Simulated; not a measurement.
**CaBr2 with hydrogen replacing Br: Gradients around a point defect**

Defect: hydrogen replacing Br, neutral cell, 24 atoms; a supercell of CaBr2 (space group Pnnm) built from a computed structure from the Materials Project (it need not be an observed phase), with the ions relaxed around the defect (PBE).

Space group Cm (No. 8); a = 19.1807, b = 8.7315, c = 13.3099 Å, β = 133.94°.

```csv
site,Wyckoff,site symmetry,x,y,z
Ca1,2a,m,0.0193,0.0000,0.0041
Ca2,2a,m,0.9976,0.5000,0.9985
Ca3,2a,m,0.4969,0.0000,0.4926
Ca4,2a,m,0.0041,0.0000,0.5060
Ca5,4b,1,0.7585,0.7758,0.9985
Ca7,4b,1,0.2489,0.7495,0.4973
H,2a,m,0.8071,0.0000,0.9870
Br10,2a,m,0.8332,0.5000,0.9662
Br11,2a,m,0.3309,0.0000,0.4638
Br12,2a,m,0.8329,0.0000,0.4665
Br13,2a,m,0.6633,0.0000,0.0331
Br14,2a,m,0.6769,0.5000,0.0296
Br15,2a,m,0.6709,0.5000,0.5370
Br16,2a,m,0.1659,0.5000,0.5291
Br17,4b,1,0.9195,0.7562,0.3025
Br19,4b,1,0.4124,0.7437,0.8024
Br21,4b,1,0.5848,0.7565,0.6979
Br23,4b,1,0.0764,0.7561,0.1948
```

One atom of each set is listed; the run and its k-mesh use a cell of 24 atoms with edges of 10.54, 10.54, 10.54 Å.

The numbers come from a DFT calculation (r2SCAN, plane waves and PAW, scalar-relativistic, 500 eV cutoff, Γ-centred 3×3×3 k-points, Fermi–Dirac smearing 0.01 eV).

V_zz is the principal component of the electric field gradient with the largest magnitude, η = (V_xx − V_yy)/V_zz and C_Q = eQV_zz/h.

Moments used: Q(2H) = 2.858 mb; Q(43Ca) = -40.80 mb; Q(79Br) = 308.7 mb.

The last gradient column comes from a run on the pure host: its own cell of 6 atoms at the same lattice, r2SCAN, 5×5×8 k-points, ions relaxed with PBE. Small differences can come from the two k-meshes.

(1) List the sites by distance from the defect with their parameters.

Answers

(1) The run is not spin-polarised.

| site | atoms alike | distance (Å) | V_zz (10²¹ V/m²) | η | C_Q (MHz) | V_zz (η) in the pure host |
| --- | --- | --- | --- | --- | --- | --- |
| H | 1 | 0.00 | 0.37 | 0.42 | 0.025 | Br -11.15 (0.47) |
| Ca5 | 2 | 2.22 | -2.40 | 0.36 | 2.37 | -0.66 (0.44) |
| Br13 | 1 | 3.21 | -10.15 | 0.68 | -75.8 | -11.15 (0.47) |
| Br17 | 2 | 3.77 | -10.82 | 0.45 | -80.7 | -11.15 (0.47) |
| Br21 | 2 | 3.84 | -10.36 | 0.47 | -77.3 | -11.15 (0.47) |
| Ca1 | 1 | 3.92 | 1.75 | 0.45 | -1.73 | -0.66 (0.44) |
| Br23 | 2 | 4.36 | -10.09 | 0.47 | -75.3 | -11.15 (0.47) |
| Br10 | 1 | 4.42 | -10.96 | 0.12 | -81.8 | -11.15 (0.47) |
| Br19 | 2 | 4.64 | -10.91 | 0.49 | -81.5 | -11.15 (0.47) |
| Br14 | 1 | 5.25 | -10.72 | 0.18 | -80.0 | -11.15 (0.47) |
| Ca7 | 2 | 6.20 | -0.83 | 0.63 | 0.821 | -0.66 (0.44) |
| Br11 | 1 | 6.61 | -10.67 | 0.44 | -79.7 | -11.15 (0.47) |

The nearest sites are listed, then the nearest (where missing) and the farthest of each element, and those where the tensor moves most: 12 of 18 sites, with |V_zz| up to 11.21 on the others.

Against the pure host, among the host's own atoms, the gradient tensor moves most on Br10 at 4.42 Å, by 3.49 along its most changed direction (V_zz from -11.15 to -10.96); on Br11, the farthest listed (6.61 Å), it moves by 0.55. On Ca1 the largest value lies along another axis than in the host, so the two V_zz can't be compared directly.

The impurity has 2 Ca at 2.22 Å, angle 124°. It stands 0.7 Å off the host's site.

The defect repeats with the cell of 24 atoms, so it feels its images. Br10, Br14, Ca7 and Br11 lie about as near to a second image as to the first, so V_zz and η there (zeros too) aren't those beside a lone defect. The relaxation keeps the site symmetry m of the start, so the impurity can move only within its mirror plane; a start off the site could end lower.

Of two timed runs behind this (inputs of 6 to 24 atoms), the shorter took 83 s of wall time and the longer 3.2 min, on one thread of Arm Neoverse N1 or Intel Xeon Platinum 8488C (Sapphire Rapids). Launch command: `dft run input.yaml --threads 1 --pin off --max-ram 3072MiB --backend cpu --events-out ev --progress --plain --runs-dir out`. The machines were shared, and the program was a development build.
